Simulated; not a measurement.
The calculation used an electronic-structure code, DFT PBE, scalar-relativistic, plane waves, PAW. All cells share a 420 eV cutoff and Γ-centred k meshes spaced at most about 0.3 Å⁻¹ (about 0.25 or finer for metals, 2π included). No spin polarisation.

These are static total energies at zero pressure.

Two relaxed structures of Rb₃NaO₂:

A.

Space group I4/mmm (No. 139). a = 5.910 Å, b = 5.910 Å, c = 9.845 Å, α = 90.00°, β = 90.00°, γ = 90.00°
```csv
atom,site,symmetry,x,y,z
Rb,2b,4/mmm,0.5000,0.5000,0.0000
Rb,4d,-4m2,0.0000,0.5000,0.2500
Na,2a,4/mmm,0.0000,0.0000,0.0000
O,4e,4mm,0.0000,0.0000,0.2203
```

B.

Space group Pmc2_1 (No. 26). a = 4.232 Å, b = 5.407 Å, c = 13.251 Å, α = 90.00°, β = 90.00°, γ = 90.00°
| atom | site | symmetry | x | y | z |
| --- | --- | --- | --- | --- | --- |
| Rb | 2b | m.. | 0.5000 | 0.3207 | 0.5230 |
| Rb | 2a | m.. | 0.0000 | 0.8363 | 0.4763 |
| Rb | 2b | m.. | 0.5000 | 0.4806 | 0.7762 |
| Na | 2a | m.. | 0.0000 | 0.8729 | 0.7192 |
| O | 2a | m.. | 0.0000 | 0.6743 | 0.8802 |
| O | 2b | m.. | 0.5000 | 0.8524 | 0.6269 |

Problem. Which form is favoured at zero pressure, and by what margin per atom?

Solution. B is lower, by 98 meV/atom. A has space group I4/mmm (No. 139), 28.7 Å³/atom and no gap on its mesh; B has space group Pmc2_1 (No. 26), 25.3 Å³/atom and a gap of 1.07 eV. Counting O atoms around Na and Rb (those within 1.25 times the shortest such distance or 1.15 times the sum of covalent radii; a plus sign parts nearer from farther groups; a slash parts the counts of unlike sites), A has Rb 2/4, Na 2 and B has Rb 3/3+1/4, Na 3. The denser one is the lower, and pressure would at first widen the difference. In A, Rb on a site of symmetry 4/mmm is surrounded by 2 O at 2.75 Å, 8 Rb at 3.85 Å and 4 Na at 4.18 Å; around Na lie 2 O at 2.17 Å, 8 Rb at 3.85 Å and 4 Rb at 4.18 Å; around O lie 1 Na at 2.17 Å, 1 Rb at 2.75 Å and 4 Rb at 2.97 Å; 1 more site not described. In B, around Rb on its first site lie 3 O at 2.84–2.88 Å, 1 O at 3.19 Å, 6 Rb at 3.42–3.55 Å, 2 Na at 4.14 Å and 2 Rb at 4.23 Å; around Na lie 3 O at 2.39–2.45 Å, 3 Rb at 3.09–3.22 Å, 1 Rb at 3.75 Å and 4 Rb at 3.98–4.14 Å; O on its first site is surrounded by 1 Na at 2.39 Å and 6 Rb at 2.73–3.04 Å; 3 more sites not described. Origin: A, invented; B, invented, then shaken at random and relaxed again.

Kohn–Sham gaps at this level usually fall short of measured ones. A magnetic state wasn't ruled out in cells without spin, among them I4/mmm. Cells relaxed within their symmetry can be saddle points.
